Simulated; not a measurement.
# Eigenvalues along a path: SiOs

```xyz
2
Lattice="2.9378 0.0000 0.0000 0.0000 2.9378 0.0000 0.0000 0.0000 2.9378" Properties=species:S:1:pos:R:3 pbc="T T T"
Si    1.4689    1.4689    1.4689
Os    0.0000    0.0000    0.0000
```

The base volume is that of a database entry, with shape and atoms relaxed on PAW files at held volume, so it needn't be at zero pressure; the structure needn't be the stable phase, at rest or compressed.

All numbers are PBE results (scalar-relativistic) from the program, with a Γ-centred 12×12×12 k mesh, Fermi–Dirac smearing of 0.05 eV, no spin polarisation. Methods: LAPW: all electrons, basis error target 1 meV/atom.

Spin–orbit coupling is left out, which matters for the heavy atoms.

Path points, in fractions of the reciprocal vectors: Γ (0.000, 0.000, 0.000), X (0.000, 0.500, 0.000), M (0.500, 0.500, 0.000), R (0.500, 0.500, 0.500). The distance column jumps between branches of the path. Levels in eV from the Fermi level; bands 21 to 30, counted from the lowest band of the run. The gap is zero, the pressure 6.45 GPa.

```
# k(1/Å) point b21 b22 b23 b24 b25 b26 b27 b28 b29 b30
0.000 Γ -14.08 -5.57 -5.57 -0.51 -0.51 -0.51 2.23 2.23 2.23 9.46
0.153 - -13.98 -5.55 -5.52 -0.83 -0.83 -0.49 1.86 2.61 2.61 9.60
0.306 - -13.66 -5.57 -5.39 -1.46 -1.46 -0.43 1.10 3.45 3.45 8.72
0.458 - -13.14 -5.81 -5.20 -2.13 -2.13 -0.35 0.54 4.47 4.47 7.65
0.611 - -12.45 -6.41 -4.96 -2.70 -2.70 -0.25 0.51 5.56 5.56 6.63
0.764 - -11.61 -7.34 -4.72 -3.13 -3.13 -0.16 0.93 5.79 6.70 6.70
0.917 - -10.64 -8.43 -4.55 -3.40 -3.40 -0.09 1.47 5.23 7.89 7.89
1.069 X -9.68 -9.44 -4.48 -3.49 -3.49 -0.07 1.73 5.04 8.89 8.89
1.222 - -9.68 -9.32 -4.42 -3.59 -3.45 -0.24 1.72 5.23 8.17 8.65
1.375 - -9.70 -8.95 -4.23 -3.84 -3.33 -0.67 1.71 5.63 6.82 7.93
1.528 - -9.73 -8.38 -4.11 -3.99 -3.15 -1.21 1.66 5.55 5.64 7.71
1.680 - -9.79 -7.65 -4.34 -3.80 -2.93 -1.72 1.58 4.59 5.14 6.88
1.833 - -9.84 -6.81 -4.49 -3.84 -2.71 -2.13 1.51 4.03 4.59 6.18
1.986 - -9.89 -5.96 -4.56 -4.19 -2.54 -2.39 1.50 3.82 4.22 5.71
2.139 M -9.91 -5.42 -4.58 -4.58 -2.48 -2.48 1.52 3.78 4.08 5.54
2.355 - -9.90 -6.24 -4.62 -3.95 -2.51 -2.40 1.48 3.67 4.52 5.87
2.571 - -10.20 -6.85 -4.74 -3.50 -2.54 -2.16 1.42 3.28 5.82 6.65
2.787 - -11.15 -6.46 -4.94 -3.43 -2.45 -1.79 1.46 2.92 7.11 7.13
3.003 - -12.29 -5.67 -5.17 -3.31 -2.16 -1.36 1.65 2.68 6.14 7.86
3.219 - -13.25 -5.39 -5.37 -2.43 -1.64 -0.94 1.91 2.49 4.47 8.61
3.435 - -13.87 -5.52 -5.50 -1.15 -0.95 -0.63 2.14 2.32 2.95 9.47
3.651 Γ -14.08 -5.57 -5.57 -0.51 -0.51 -0.51 2.23 2.23 2.23 9.46
3.916 - -13.76 -5.47 -5.47 -1.40 -0.95 -0.95 2.52 2.52 2.67 9.90
4.180 - -12.85 -5.24 -5.24 -2.83 -1.91 -1.91 3.13 3.13 3.27 10.17
4.445 - -11.53 -5.19 -5.19 -3.76 -2.66 -2.66 3.48 3.75 3.75 8.87
4.709 - -10.13 -5.83 -5.83 -3.62 -2.36 -2.36 2.24 4.22 4.22 7.29
4.974 - -8.99 -6.71 -6.71 -2.13 -1.25 -1.25 -0.20 4.30 4.30 7.42
5.239 - -8.06 -7.33 -7.33 -2.54 0.25 0.25 0.51 3.54 3.54 7.80
5.503 R -7.55 -7.55 -7.55 -3.54 1.67 1.67 2.29 2.29 2.29 7.71
5.719 - -7.92 -7.42 -7.38 -2.85 0.31 0.47 1.81 2.28 3.78 7.66
5.935 - -8.59 -7.02 -6.98 -1.48 -1.24 -1.12 0.76 2.19 5.55 7.50
6.151 - -9.15 -6.83 -6.39 -2.69 -2.32 -0.49 0.86 2.05 7.15 7.22
6.367 - -9.50 -7.51 -5.56 -3.26 -2.43 -1.64 1.90 3.16 6.80 7.17
6.584 - -9.65 -8.49 -4.64 -3.94 -2.60 -1.37 1.78 5.55 6.16 7.40
6.800 - -9.68 -9.19 -4.35 -3.83 -3.26 -0.43 1.73 5.41 7.80 8.16
7.016 X -9.68 -9.44 -4.48 -3.49 -3.49 -0.07 1.73 5.04 8.89 8.89
8.528 R -7.55 -7.55 -7.55 -3.54 1.67 1.67 2.29 2.29 2.29 7.71
8.681 - -7.77 -7.46 -7.46 -3.18 0.44 1.66 2.04 2.04 3.11 7.68
8.833 - -8.26 -7.20 -7.20 -2.27 -1.12 1.41 1.41 1.64 3.64 7.60
8.986 - -8.80 -6.79 -6.79 -2.57 -1.06 0.57 0.57 1.61 3.83 7.44
9.139 - -9.26 -6.23 -6.23 -3.77 -0.35 -0.35 0.34 1.58 3.85 7.18
9.292 - -9.62 -5.57 -5.57 -4.67 -1.27 -1.27 1.55 1.81 3.82 6.76
9.445 - -9.84 -5.23 -4.92 -4.92 -2.08 -2.08 1.53 3.23 3.79 6.11
9.597 M -9.91 -5.42 -4.58 -4.58 -2.48 -2.48 1.52 3.78 4.08 5.54
```

Time and hardware: the run behind this (2 atoms in its input) took 12 s on one thread of AMD EPYC 9R45 (Zen 5), with a peak memory of 0.44 GiB. Command: `dft run input.yaml --threads 1 --pin off --max-ram 2048MiB --backend cpu --events-out ev --progress --plain --runs-dir out`. The host was shared, so the time is rough. The program was a development build.
